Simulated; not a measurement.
# Zr started on a Si site next to a Si vacancy in α-quartz SiO2, 71 atoms, charge 0

All numbers come from an electronic-structure code (PAW, plane waves, no spin–orbit coupling) at the single k point (¼, ¼, ¼) without its symmetry partners. The atoms were relaxed with PBEsol in a fixed cell; other functionals are single points on those atoms unless said otherwise. The valence top and gap of the host come from its small cell on a dense mesh, with the band extrema sought between the mesh points, lined up by the mean potential, PBEsol gap 5.72 eV, HSE06 gap 7.67 eV.

Relaxed structure:

```xyz
71
Lattice="9.9016 0.0000 0.0000 -4.9508 8.5751 0.0000 0.0000 0.0000 10.8859" Properties=species:S:1:pos:R:3 pbc="T T T"
Si   -2.5696    8.5727    1.7469
Si   -0.1523    4.2684    1.8853
Si   -0.0994    4.3174    7.1803
Si    7.2453    0.0357    1.7772
Si    7.2896    0.1050    7.2906
Si    4.7622    4.3663    1.7764
Si    4.7931    4.2224    7.1421
Si   -1.0297    1.8464    3.6971
Si   -1.1869    2.2623    9.0678
Si    6.2038    6.3690    3.6031
Si    6.1548    6.2274    9.0305
Si    3.9622    2.0068    3.5216
Si    3.8259    2.1518    9.0884
Si    1.1501    6.4733    3.6243
Si    1.3144    6.3448    9.0483
Si    1.3392    2.3868   10.8785
Si   -1.2401    6.4044   10.8465
Si   -1.3065    6.7948    5.3881
Si    6.2551    2.3497    0.0205
Si    6.3716    2.2686    5.3597
Si    3.7553    6.6085   10.8847
Si    3.7016    6.5679    5.4415
Zr    1.6993    1.4607    5.7639
O     1.4924    1.1464    1.0188
O     2.1538    0.4968    7.9527
O    -1.2005    5.2438    1.1081
O    -0.8803    5.5573    6.4184
O     6.3066    1.2192    1.1727
O     6.2989    1.1296    6.5168
O     3.7734    5.5054    1.1936
O     3.8232    5.3315    6.4919
O     3.3941    0.6495    2.8378
O     3.2506    0.5517    8.6863
O     0.6062    5.0502    3.0759
O     0.9541    5.0210    8.2098
O     8.1590    0.5666    2.9984
O     8.2631    0.9002    8.3181
O     5.7277    4.9818    2.9131
O     5.5763    4.7980    8.4489
O     3.0461    2.4180    4.7969
O     2.7809    2.7038   10.1664
O     0.1154    7.1661    4.6585
O     0.2353    6.6277   10.2211
O     7.9069    2.4497    4.8709
O     7.7249    2.5928   10.3060
O     5.1092    6.8374    4.7005
O     5.2475    6.7614   10.2803
O     0.3657    1.3238    4.3466
O     0.2987    2.0162    9.6894
O    -2.2733    6.0566    4.2908
O    -2.2605    6.0032    9.6499
O     5.4834    1.8272    4.0668
O     5.2650    1.8256    9.7037
O     2.5661    6.1891    4.3556
O     2.7728    6.0935    9.7068
O    -0.8842    2.9859    2.5459
O    -1.2365    3.5251    8.0581
O    -3.5743    7.5340    2.4747
O    -3.8231    7.2026    7.7315
O     3.8650    3.1778    2.4040
O     3.8546    2.9770    7.7080
O     1.3316    7.4421    2.3353
O     1.3789    7.6490    8.0823
O     0.9129    3.7295    0.7748
O     0.7552    3.1212    6.4470
O    -1.6863    7.8132    0.6251
O    -2.0598    8.2114    5.7716
O     5.6788    3.7482    0.5827
O     5.8108    3.6493    6.0179
O     3.2415    8.0326    0.5857
O     3.3012    7.9242    6.2297
```

Chemical potentials μ are those of reference phases of the elements at zero temperature by the same functional (the usual solids, diamond for C, grey Sn, and the molecules H2, N2, O2, F2, Cl2, Br2 and S8).

```tsv
functional	E(defect) − E(host) − Σ nμ + q·E_VBM (eV)	monopole (eV)	alignment (eV)	formation energy at E_F = VBM (eV)	moment (μB)	wall time, shared host
PBEsol	12.53	0.00	0.00	12.53	2.0	36 s on NVIDIA GB200 (relaxation)
HSE06	13.36	0.00	0.00	13.36	2.0	23 s on NVIDIA GB200
```

HSE06 one-electron levels near the gap (the ten most localised at most), from the host's valence top:

| level (eV) | spin | filling | atoms sharing it | element of the atom with most weight |
| --- | --- | --- | --- | --- |
| 0.51 | up | 1.00 | 2.7 | O |
| 0.57 | down | 1.00 | 2.4 | O |
| 0.57 | up | 1.00 | 2.7 | O |
| 0.73 | down | 1.00 | 2.9 | O |
| 3.58 | down | 0.00 | 2.8 | O |
| 3.86 | down | 0.00 | 2.2 | O |
| 7.32 | up | 0.00 | 2.4 | Zr |
| 7.36 | down | 0.00 | 2.3 | Zr |
| 7.42 | up | 0.00 | 2.8 | Zr |
| 7.45 | down | 0.00 | 2.6 | Zr |

PBEsol tends to spread a hole over several anions where a hybrid would trap it on one, and single points on PBEsol atoms lack that distortion.

All elements are taken at their own reference at once; growth conditions shift these energies, within the limits that competing phases set.

One k point and a cell of this size can leave errors of several tenths of an eV in such numbers.
